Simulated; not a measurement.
Question: Write an input for a single-point calculation of ZrAs with PBE (scalar-relativistic), a cutoff of 420 eV (density cutoff 4 times that), a Γ-centred 10×10×10 mesh and Gaussian smearing of 0.05 eV, without spin polarisation. Forces, stress and eigenvalues are wanted. The structure:
```
Zr As
1.0
     3.2738647014    0.0000000000    0.0000000000
     0.0000000000    3.2738647014    0.0000000000
     0.0000000000    0.0000000000    3.2738647014
Zr As
1 1
Direct
  0.0000000000 0.0000000000 0.0000000000
  0.5000000000 0.5000000000 0.5000000000
```

Answer: 
```yaml
crystal:
  lattice:
    - [3.2738647014, 0.0, 0.0]
    - [0.0, 3.2738647014, 0.0]
    - [0.0, 0.0, 3.2738647014]
  atoms:
    - { symbol: Zr, position: [0.0, 0.0, 0.0] }
    - { symbol: As, position: [0.5, 0.5, 0.5] }
basis:
  ecutwfc: 420
  ecutrho_ratio: 4
kpoints:
  mp_grid: { grid: [10, 10, 10] }
hamiltonian:
  xc: pbe
scf:
  occupations: { method: gaussian, width: 0.05 }
output:
  forces: true
  stress: true
  eigenvalues: true
```

Launched as:
```sh
dft run input.yaml --threads 2 --pin off --max-ram 2662MiB --backend cpu --events-out ev --progress --plain --runs-dir out
```

Run as written, it has 27 valence electrons, 691 plane waves at Γ, 48 symmetry operations and 56 irreducible k-points; it took 6 SCF iterations in all. It ran for 1.1 s on 2 threads of Arm Neoverse V1, on a shared host, peak memory 0.34 GiB.

This is a trial structure; measured cells of the compound in the Crystallography Open Database are in space group P63/mmc.
